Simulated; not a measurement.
**Is this Tb2N structure a true minimum?**

It was reached by relaxing an invented guess, and it needn't be the stable form of this composition.

All numbers below come from DFT PBE, scalar-relativistic, plane waves, PAW, and for the lanthanide a 4f-in-core norm-conserving potential. Cutoff 690 eV; k points 14×14×10 on the computed 3-atom cell (Γ-centred); Gaussian smearing, width 0.10 eV; no spin polarisation.

The cell below (3 atoms, space group P4/mmm (No. 123)) is relaxed within its symmetry.

```
Tb N
1.0
     3.53835    0.00000    0.00000
     0.00000    3.53835    0.00000
     0.00000    0.00000    4.82969
Tb N
2 1
Direct
  0.00000 0.00000 0.50000
  0.50000 0.50000 0.00000
  0.50000 0.50000 0.50000
```

For the test a repeat of it with 6 atoms (edges 3.54, 4.83, 7.08 Å) was strained at random (σ = 1.5 % a component), the atoms were moved at random (σ = 0.10 Å), and all was relaxed again on a coarse 6×4×4 mesh (in the run’s order of axes) with 0.20 eV smearing, with no symmetry imposed.

An odd number of valence electrons (the lanthanide is held trivalent, its 4f shell in the core) allows no gap without spin; another valence of the lanthanide, a larger cell or a magnetic state could open one. The cell is a metal run without spin; a magnetic state may lie lower.

Q: Is the structure stable against such a distortion?

A: It returns, within 1 meV/atom of the unmoved cell on that mesh and with the same symmetry when read at 0.1 Å (Pmmm at 0.01 Å, so small strains and shifts remain). So it is stable against the distortions that fit this cell and that this random move excites. Modes that don't fit the cell aren't tested. Another cell of Tb2N relaxed alike, in P-3m1, lies 41 meV/atom lower, so this cell isn't the stable form at this level.

The lanthanide is trivalent by construction, without f bands, f moments or other valences.

Wall time of the runs, where recorded: PBE single point (6 atoms), 28 s; PBE cell relaxation (3 runs, 3 to 6 atoms), 2.4 to 5.1 min each. They ran on one thread of Intel Xeon at 2.5 GHz (Skylake/Cascade Lake). Launch command: `dft run input.yaml --threads 1 --pin off --max-ram 2560MiB --backend cpu --events-out ev --progress --plain --runs-dir out`. This isn't a like-for-like benchmark. The hosts were shared, so the times are rough. The program was a development build.
